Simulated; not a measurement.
Theory: DFT PBE, scalar-relativistic, plane waves, PAW, and for the lanthanide a 4f-in-core norm-conserving potential. Settings: cutoff 660 eV, Γ-centred meshes spaced at most about 0.3 Å⁻¹, and about 0.25 Å⁻¹ or finer for metals (2π included), Gaussian smearing. No spin polarisation.

These are static total energies at zero pressure.

Compare these two cells of Pr2F, each relaxed at this level.

1.

```xyz
6
Lattice="5.5711 0.0000 0.0000 0.0000 5.5711 0.0000 0.0000 0.0000 5.5711" Properties=species:S:1:pos:R:3 pbc="T T T"
Pr    1.3928    1.3928    1.3928
Pr    4.1784    4.1784    1.3928
Pr    1.3928    4.1784    4.1784
Pr    4.1784    1.3928    4.1784
F     0.0000    0.0000    0.0000
F     2.7856    2.7856    2.7856
```

2.

```xyz
6
Lattice="-3.5016 3.5016 2.9648 3.5016 -3.5016 2.9648 3.5016 3.5016 -2.9648" Properties=species:S:1:pos:R:3 pbc="T T T"
Pr    4.6413    1.1397    0.0000
Pr    2.3619    1.1397    2.9648
Pr   -1.1397    2.3619    2.9648
Pr    1.1397    2.3619    0.0000
F     0.0000    0.0000    4.4473
F     0.0000    0.0000    1.4824
```

Question: Which form is favoured at zero pressure, and by what margin per atom?

Answer: Cell 1 is lower, by 0.35 eV/atom. Cell 1 has the cuprite type, space group Pn-3m (No. 224), 28.8 Å³/atom and no gap on its mesh; cell 2 has space group I4/mcm (No. 140), 24.2 Å³/atom and no gap. Counting F atoms around Pr (those within 1.25 times the shortest such distance or 1.15 times the sum of covalent radii, 1.27 where that leaves under three), cell 1 has Pr 2 and cell 2 has Pr 4. The lower one is the more open, so pressure narrows the difference. Both come from invented guesses.

Cells relaxed within their symmetry can be saddle points.

The lanthanide is trivalent by construction, without f bands, f moments or other valences.
